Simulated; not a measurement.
**LuAl3N4 polymorphs, one row open**

Method: DFT PBE, scalar-relativistic, plane waves, PAW. All cells share a 420 eV cutoff and Γ-centred k meshes spaced about 0.3 Å⁻¹ or finer (0.25 for metals, 2π included). No spin polarisation.

Temperature and zero-point effects are left out. Rows are sorted by volume; energies count from the lowest form computed. Coordination counts N atoms around Al and Lu (those within 1.25 times the shortest such distance or 1.15 times the sum of covalent radii; a plus sign parts nearer from farther groups).

```csv
row,form,source,atoms,coordination,V (Å³/atom),gap on mesh (eV),ΔE (meV/atom)
1,P3m1,invented,8,"Lu 3+3, Al 4",11.7,2.87,?
2,Pmn2_1,invented,16,"Lu 4+1, Al 4",12.0,3.21,0
3,Pmm2,invented,8,"Lu 4, Al 4",12.0,2.22,75
4,I-42m,invented,8,"Lu 4, Al 4",12.1,2.66,73
5,P6_3mc,invented,16,"Lu 4+1, Al 4",12.1,3.07,28
6,P3m1,invented,8,"Lu 3+1, Al 4",12.1,2.72,79
```

The cell of row 1:

Space group P3m1 (No. 156). a = 3.204 Å, b = 3.204 Å, c = 10.502 Å, α = 90.00°, β = 90.00°, γ = 120.00°
```csv
atom,site,symmetry,x,y,z
Lu,1a,3m.,0.0000,0.0000,0.9024
Al,1b,3m.,0.3333,0.6667,0.6545
Al,1b,3m.,0.3333,0.6667,0.1780
Al,1c,3m.,0.6667,0.3333,0.4166
N,1b,3m.,0.3333,0.6667,0.4760
N,1b,3m.,0.3333,0.6667,0.0000
N,1c,3m.,0.6667,0.3333,0.2378
N,1c,3m.,0.6667,0.3333,0.7212
```

Question: Estimate the missing energy, and say where the row ranks.

Answer: 51 meV/atom, which puts it above row 5 and below row 4. Counting N atoms around Al and Lu, row 1 has Lu 3+3, Al 4 and the lowest form (row 2) has Lu 4+1, Al 4.

An observed structure of this formula, if there is one, may be missing.

Kohn–Sham gaps at this level usually fall short of measured ones. Cells relaxed within their symmetry can be saddle points. Some candidate types were left out of the draw beforehand, so a known form may be missing.

Run times: 12 of the runs behind this (PBE cell relaxation; inputs of 8 to 16 atoms) took 26 s to 10 min of wall time each (median 1.8 min), on one thread of Intel Xeon at 2.5 GHz (Skylake/Cascade Lake). Launch command: `dft run input.yaml --threads 1 --pin off --max-ram 2560MiB --backend cpu --events-out ev --progress --plain --runs-dir out`. The hosts were shared, so the times are rough. The program was a development build.
